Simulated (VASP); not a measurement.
# SrZrO3 (Pm-3m) in VASP: further runs, part 2 of 2

VASP 6.6.1. Earlier steps stand in the parts before.

### Step 3. Single point, PBE (epitaxial_xy strain +2.5%)

File INCAR:

```
ALGO = Normal ; EDIFF = 1E-6
ENCUT = 520 ; GGA = PE
ISIF = 2 ; ISMEAR = -1
LASPH = True ; LCHARG = False
LREAL = False ; LWAVE = False
NBANDS = 28 ; NELM = 100
PREC = Accurate ; SIGMA = 0.02
```

File KPOINTS:

```
k-points
0
Gamma
  6 6 6
```

File POSCAR:

```
SrZrO3
1.0
    4.2513592461      0.0000000000      0.0000000000
    0.0000000000      4.2513592461      0.0000000000
    0.0000000000      0.0000000000      4.1032703003
Sr Zr O
1 1 3
Direct
    0.0000000000      0.0000000000      0.0000000000
    0.5000000000      0.5000000000      0.5000000000
    0.5000000000      0.5000000000      0.0000000000
    0.5000000000      0.0000000000      0.5000000000
    0.0000000000      0.5000000000      0.5000000000
```

Potentials or basis: VASP PAW PBE potentials, release 64 (Sr_sv, Zr_sv, O).

Started as:

```console
$ cat potpaw_PBE.64/Sr_sv/POTCAR potpaw_PBE.64/Zr_sv/POTCAR potpaw_PBE.64/O/POTCAR > POTCAR
$ mpirun -np 1 vasp_std > vasp.out
```

OUTCAR:

```text
EDIFF = 1E-6
   ENCUT = 520
   GGA = PE
   ISIF = 2
   ISMEAR = -1
   LASPH = True
   LREAL = False
   NELM = 100
   PREC = Accurate

 ion  position               nearest neighbor table
   1  0.000  0.000  0.000-   4 2.95   5 2.95   4 2.95   5 2.95   5 2.95   5 2.95   4 2.95   4 2.95
                             3 3.01   3 3.01   3 3.01   3 3.01   2 3.64   2 3.64   2 3.64   2 3.64
   2  0.500  0.500  0.500-   3 2.05   3 2.05   5 2.13   4 2.13   4 2.13   5 2.13   1 3.64   1 3.64
                             1 3.64   1 3.64   1 3.64   1 3.64   1 3.64   1 3.64
   3  0.500  0.500  0.000-   2 2.05   2 2.05   1 3.01   1 3.01   1 3.01   1 3.01
   4  0.500  0.000  0.500-   2 2.13   2 2.13   1 2.95   1 2.95   1 2.95   1 2.95
   5  0.000  0.500  0.500-   2 2.13   2 2.13   1 2.95   1 2.95   1 2.95   1 2.95

  LATTYP: Found a simple tetragonal cell.
 ALAT       =     4.2513592461
 C/A-ratio  =     0.9651666826

  Lattice vectors:

 A1 = (   4.2513592461,   0.0000000000,   0.0000000000)
 A2 = (   0.0000000000,   4.2513592461,   0.0000000000)
 A3 = (   0.0000000000,   0.0000000000,   4.1032703003)

Analysis of symmetry for initial positions (statically):
[... 182 lines left out ...]
 val. band max:        3.5004215654   @ k =   0.5000   0.5000   0.5000
 cond. band min:       6.6599218327   @ k =   0.0000   0.0000   0.0000
 fundamental gap:      3.1595002674
 Fermi energy:         3.8984781822

 k-point     1 :       0.0000    0.0000    0.0000
  band No.  band energies     occupation
      1     -43.6138      2.00000
      2     -30.1440      2.00000
      3     -21.7971      2.00000
      4     -21.7428      2.00000
      5     -21.7428      2.00000
      6     -13.0553      2.00000
[... 733 lines left out ...]
     27      11.5702      0.00000
     28      11.5916      0.00000

 [... further k-points ...]

------------------------ aborting loop because EDIFF is reached ----------------------------------------

  FORCE on cell =-STRESS in cart. coord.  units (eV):
  Direction    XX          YY          ZZ          XY          YZ          ZX
  --------------------------------------------------------------------------------------
  -------------------------------------------------------------------------------------
  Total       -2.4254125     -2.4254125      1.4317833      0.0000000     -0.0000000      0.0000000
  in kB      -52.3974879    -52.3974879     30.9315832      0.0000000     -0.0000000      0.0000000
  external PRESSURE =     -24.6211309 kB  Pullay stress =       0.0000000 kB

 VOLUME and BASIS-vectors are now :
 -----------------------------------------------------------------------------
  energy-cutoff  :      520.00
  volume of cell :       74.16
      direct lattice vectors                 reciprocal lattice vectors
     4.251359246  0.000000000  0.000000000     0.235218889  0.000000000  0.000000000
     0.000000000  4.251359246  0.000000000     0.000000000  0.235218889  0.000000000
     0.000000000  0.000000000  4.103270300     0.000000000  0.000000000  0.243708049

 POSITION                                       TOTAL-FORCE (eV/Angst)
 -----------------------------------------------------------------------------------
      0.00000      0.00000      0.00000         0.000000      0.000000      0.000000
      2.12568      2.12568      2.05164         0.000000      0.000000      0.000000
      2.12568      2.12568      0.00000         0.000000      0.000000      0.000000
      2.12568      0.00000      2.05164         0.000000      0.000000      0.000000
      0.00000      2.12568      2.05164         0.000000      0.000000      0.000000
 -----------------------------------------------------------------------------------
    total drift:                                0.000000     -0.000000     -0.000000

  FREE ENERGIE OF THE ION-ELECTRON SYSTEM (eV)
  ---------------------------------------------------
  free  energy   TOTEN  =       -41.2936293770 eV

  energy  without entropy=      -41.2936293770  energy(sigma->0) =      -41.29362938
```

stdout:

```text
POSCAR found type information on POSCAR SrZrO
 POSCAR found :  3 types and       5 ions
 scaLAPACK will be used
 LDA part: xc-table for (Slater+PW92), standard interpolation
 POSCAR, INCAR and KPOINTS ok, starting setup
 FFT: planning ... GRIDC
 FFT: planning ... GRID_SOFT
 FFT: planning ... GRID
 WAVECAR not read
 entering main loop
```

It took 32 s on 1 thread of Intel Xeon Platinum 8559C (Emerald Rapids), shared host; peak memory 0.22 GiB.

Results:

```yaml
Free_energy: -41.2936 eV
Pressure: -2.5 GPa
Band_gap_on_the_k_mesh: 3.16 eV, indirect (least direct gap 3.45 eV)
```

Levels at points of the mesh, in eV from the valence-band top:
```tsv
k point	band 18	band 19	band 20	band 21	band 22	band 23
(0.00, 0.00, 0.00)	-0.37	-0.37	-0.29	3.16	3.30	3.30
(0.50, 0.00, 0.00)	-1.55	-0.52	-0.44	3.67	5.47	5.51
(0.50, 0.50, 0.00)	-1.48	-0.74	-0.13	5.52	5.52	6.17
(0.00, 0.00, 0.50)	-1.54	-0.53	-0.53	3.62	5.90	5.90
(0.50, 0.00, 0.50)	-1.33	-0.89	-0.07	5.49	5.86	6.32
(0.50, 0.50, 0.50)	-0.05	0.00	0.00	5.86	5.99	5.99
```

A k mesh can miss the band edges.

### Step 4. Single point, r2SCAN (epitaxial_xy strain +4.0%)

POSCAR: that of step 3 with these lines changed.

```diff
@@ -2,5 +2,5 @@
 1.0
-    4.2513592461      0.0000000000      0.0000000000
-    0.0000000000      4.2513592461      0.0000000000
-    0.0000000000      0.0000000000      4.1032703003
+    4.3135742595      0.0000000000      0.0000000000
+    0.0000000000      4.3135742595      0.0000000000
+    0.0000000000      0.0000000000      4.0803361966
 Sr Zr O
```

File INCAR.step1:

```
PREC = Accurate
ENCUT = 520
ISMEAR = 0
SIGMA = 0.01
LREAL = F
LASPH = T
NELM = 60
NBANDS = 28
GGA = PE
ALGO = Normal
EDIFF = 1E-4
LWAVE = T
LCHARG = F
```

File INCAR.step2:

```
PREC = Accurate
ENCUT = 520
EDIFF = 1E-6
ISMEAR = 0
SIGMA = 0.01
LREAL = F
LASPH = T
NELM = 60
ALGO = Normal
ISIF = 2
LWAVE = F
LCHARG = T
METAGGA = R2SCAN
LMIXTAU = T
LELF = T
LVHAR = T
NBANDS = 28
ISTART = 1
```

File KPOINTS:

```
regular mesh
0
Gamma
  6 6 6
```

Potentials or basis: VASP PAW PBE potentials, release 64 (Sr_sv, Zr_sv, O).

Started as:

```console
$ cat potpaw_PBE.64/Sr_sv/POTCAR potpaw_PBE.64/Zr_sv/POTCAR potpaw_PBE.64/O/POTCAR > POTCAR
$ cp INCAR.step1 INCAR
$ mpirun -np 1 vasp_std > vasp.out
$ cp INCAR.step2 INCAR
$ mpirun -np 1 vasp_std > vasp.out
```

OUTCAR:

```text
PREC = Accurate
   ENCUT = 520
   EDIFF = 1E-6
   ISMEAR = 0
   LREAL = F
   LASPH = T
   NELM = 60
   ISIF = 2
   METAGGA = R2SCAN
   ISTART = 1

 ion  position               nearest neighbor table
   1  0.000  0.000  0.000-   4 2.97   5 2.97   4 2.97   5 2.97   5 2.97   5 2.97   4 2.97   4 2.97
                             3 3.05   3 3.05   3 3.05   3 3.05   2 3.67   2 3.67   2 3.67   2 3.67
   2  0.500  0.500  0.500-   3 2.04   3 2.04   5 2.16   4 2.16   4 2.16   5 2.16   1 3.67   1 3.67
                             1 3.67   1 3.67   1 3.67   1 3.67   1 3.67   1 3.67
[... 953 lines left out ...]
  -------------------------------------------------------------------------------------
  Total       -5.8051624     -5.8051624      0.1977940      0.0000000     -0.0000000      0.0000000
  in kB     -122.5051784   -122.5051784      4.1740080      0.0000000     -0.0000000      0.0000000
  external PRESSURE =     -80.2787829 kB  Pullay stress =       0.0000000 kB

 VOLUME and BASIS-vectors are now :
 -----------------------------------------------------------------------------
  energy-cutoff  :      520.00
  volume of cell :       75.92
      direct lattice vectors                 reciprocal lattice vectors
     4.313574260  0.000000000  0.000000000     0.231826309  0.000000000  0.000000000
     0.000000000  4.313574260  0.000000000     0.000000000  0.231826309  0.000000000
     0.000000000  0.000000000  4.080336197     0.000000000  0.000000000  0.245077845

 POSITION                                       TOTAL-FORCE (eV/Angst)
 -----------------------------------------------------------------------------------
      0.00000      0.00000      0.00000         0.000000      0.000000      0.000000
      2.15679      2.15679      2.04017         0.000000      0.000000      0.000000
      2.15679      2.15679      0.00000         0.000000      0.000000      0.000000
      2.15679      0.00000      2.04017         0.000000      0.000000      0.000000
      0.00000      2.15679      2.04017         0.000000      0.000000      0.000000
 -----------------------------------------------------------------------------------
    total drift:                                0.000000     -0.000000     -0.000000

  FREE ENERGIE OF THE ION-ELECTRON SYSTEM (eV)
  ---------------------------------------------------
  free  energy   TOTEN  =       -73.3948503358 eV

  energy  without entropy=      -73.3948503358  energy(sigma->0) =      -73.39485034
```

It took 2.2 min on 1 thread of Intel Xeon Platinum 8559C (Emerald Rapids), shared host; peak memory 0.23 GiB.

Results:

```yaml
Free_energy: -73.3949 eV
Pressure: -8.0 GPa
Band_gap_on_the_k_mesh: 3.57 eV, indirect (least direct gap 3.89 eV)
```

Stress tensor (GPa, compression positive):
```
-12.25   0.00   0.00
  0.00 -12.25   0.00
  0.00   0.00   0.42
```

Levels at points of the mesh, in eV from the valence-band top:
```csv
k point,band 16,band 17,band 18,band 19,band 20,band 21,band 22,band 23,band 24,band 25
"(0.00, 0.00, 0.00)",-1.01,-0.82,-0.42,-0.42,-0.32,3.57,3.80,3.80,4.84,5.26
"(0.50, 0.00, 0.00)",-1.67,-1.60,-1.51,-0.58,-0.47,4.12,5.75,5.82,6.50,6.78
"(0.50, 0.50, 0.00)",-1.97,-1.55,-1.55,-0.78,-0.14,5.83,5.83,6.46,6.98,7.58
"(0.00, 0.00, 0.50)",-1.86,-1.86,-1.49,-0.58,-0.58,4.03,6.44,6.44,6.91,7.25
"(0.50, 0.00, 0.50)",-2.15,-1.30,-1.29,-0.98,-0.07,5.79,6.39,6.79,7.03,8.03
"(0.50, 0.50, 0.50)",-3.41,-3.04,-0.06,0.00,0.00,6.38,6.57,6.57,6.96,7.47
```

Caveat: the PAW data sets were made with another functional, which shifts forces and pressure a little. A k mesh can miss the band edges.

### Step 5. The runs side by side

```tsv
level	cell	smearing	gap on the mesh (eV)	pressure (GPa)
PBE	as given	fermi-dirac 0.02 eV	3.35	3.1
PBE	epitaxial_xy strain +2.5%	fermi-dirac 0.02 eV	3.16	-2.5
r2SCAN	epitaxial_xy strain +4.0%	gaussian 0.01 eV	3.57	-8.0
```

Alike in all rows: task single point; potentials or basis VASP PAW PBE potentials, release 64 (Sr_sv, Zr_sv, O); no spin polarisation; k mesh 6 × 6 × 6; cutoff (eV) 520.

Caveats: the PAW data sets were made with another functional, which shifts forces and pressure a little (some runs).

Absolute energies hang on the potentials; compare differences alone.
